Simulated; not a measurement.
Method: DFT PBE, scalar-relativistic, plane waves, PAW. All cells share a 420 eV cutoff and Γ-centred k meshes spaced at most about 0.3 Å⁻¹ (about 0.25 or finer for metals, 2π included). No spin polarisation.

Temperature and zero-point effects are left out.

Two forms of Zn₂GaO₂ were relaxed alike.

A.

Space group I4/mmm (No. 139). a = 3.873 Å, b = 3.873 Å, c = 9.045 Å, α = 90.00°, β = 90.00°, γ = 90.00°
```json
{"atom": "Zn", "site": "4e", "symmetry": "4mm", "x": "0.0000", "y": "0.0000", "z": "0.3330"}
{"atom": "Ga", "site": "2a", "symmetry": "4/mmm", "x": "0.0000", "y": "0.0000", "z": "0.0000"}
{"atom": "O", "site": "4d", "symmetry": "-4m2", "x": "0.0000", "y": "0.5000", "z": "0.2500"}
```

B.

Space group P-3m1 (No. 164). a = 3.335 Å, b = 3.335 Å, c = 8.154 Å, α = 90.00°, β = 90.00°, γ = 120.00°
```tsv
atom	site	symmetry	x	y	z
Zn	2d	3m.	0.6667	0.3333	0.6470
Ga	1a	-3m.	0.0000	0.0000	0.0000
O	2d	3m.	0.3333	0.6667	0.6476
```

Question: Which would you expect to be lower, and how large is the difference?

Answer: B is lower, by 245 meV/atom. A has space group I4/mmm (No. 139), 13.6 Å³/atom and no gap on its mesh; B has space group P-3m1 (No. 164), 15.7 Å³/atom and no gap. Counting O atoms around Ga and Zn (those within 1.25 times the shortest such distance or 1.15 times the sum of covalent radii, 1.27 where that leaves under three; a plus sign parts nearer from farther groups; the shortest distance is added where it exceeds 1.18 times the sum of covalent radii), A has Zn 4, Ga 8 from 3.0 Å and B has Zn 3+1, Ga 6 from 3.5 Å. In A, Zn has 4 O at 2.08 Å, 5 Ga at 3.01–3.13 Å and 5 Zn at 3.02–3.12 Å; Ga is surrounded by 8 O at 2.98 Å and 10 Zn at 3.01–3.13 Å; around O lie 4 Zn at 2.08 Å, 4 O at 2.74 Å and 4 Ga at 2.98 Å. In B, Zn is surrounded by 3 O at 1.93 Å, 1 O at 2.40 Å, 3 Zn at 3.07 Å, 6 Zn at 3.34 Å and 3 Ga at 3.46 Å; around Ga lie 6 Ga at 3.34 Å, 6 O at 3.46 Å and 6 Zn at 3.46 Å; around O lie 3 Zn at 1.93 Å, 1 Zn at 2.40 Å, 3 O at 3.08 Å, 6 O at 3.34 Å and 3 Ga at 3.46 Å. Both come from invented guesses.

No dispersion correction is applied, so the spacing and binding between layers, chains or molecules are poorly described (P-3m1), and this can change margins and order among such cells. In I4/mmm, P-3m1 an odd number of electrons in the primitive cell allows no gap without spin; a larger cell or a magnetic state could open one. Cells relaxed within their symmetry can be saddle points.
